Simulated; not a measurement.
# TaS2: the cost of one run

Program: an electronic-structure code. Level of theory: DFT PBE+D3(BJ), scalar-relativistic, plane waves, PAW. These are calculated values, not measurements.

20 further runs of the same task are left out: 20 set aside as unsound or not needed.

## Step 1: Starting point

Symmetry: P-3m1, No. 164, trigonal system. Conventional cell: a = 3.478 Å, b = 3.478 Å, c = 32.000 Å, α = 90.00°, β = 90.00°, γ = 120.00°. Around Ta (site symmetry -3m) lie 6 S at 2.46 Å. Around S (site symmetry 3m) lie 3 Ta at 2.46 Å.

Structure file:

```
Ta S
1.0
     3.47800    0.00000    0.00000
    -1.73900    3.01204    0.00000
     0.00000    0.00000   32.00000
Ta S
1 2
Direct
  0.00000 0.00000 0.50000
  0.33333 0.66667 0.54444
  0.66667 0.33333 0.45556
```

This is the geometry of the first run shown, built on a cell relaxed beforehand with the same method.

## Step 2: What is varied

Atoms count from 1 in the order of the input.

The lattice constant and the thickness of a sheet are varied, nothing relaxed.

First coordinate, lattice constant a of the sheet (both vectors scaled alike): 7 values from 3.143 to 3.544 Å. Second coordinate, thickness: height of S2 above S3, all heights scaled alike: 7 values from 2.844 to 3.325 Å.

Nothing else is relaxed. Points are written as (first, second).

## Step 3: The run at (3.478 Å, 2.844 Å)

Along c the cell is not periodic, so the sheet has no images above or below.

input.yaml

```yaml
crystal:
  lattice:
    - [3.478, 0.0, 0.0]
    - [-1.739, 3.0120363544, 0.0]
    - [0.0, 0.0, 32.0]
  atoms:
    - { symbol: Ta, position: [0.0, 0.0, 0.5] }
    - { symbol: S, position: [0.3333333333, 0.6666666667, 0.5444375] }
    - { symbol: S, position: [0.6666666667, 0.3333333333, 0.4555625] }
  periodic: [true, true, false]
basis:
  ecutwfc: 420
kpoints:
  mp_grid: { grid: [15, 15, 1] }
hamiltonian:
  xc: pbe
  dispersion: d3bj
scf:
  occupations: { method: gaussian, width: 0.1 }
output:
  forces: true
  stress: true
  eigenvalues: true
```

On the command line:

```sh
> dft run input.yaml --threads 1 --pin off --max-ram 3072MiB --backend cpu --events-out ev --progress --plain --runs-dir out
```

What time and memory should one allow on 1 thread of AMD EPYC 9R45 (Zen 5), shared host?

About 3.6 s, with a peak of 0.58 GiB.
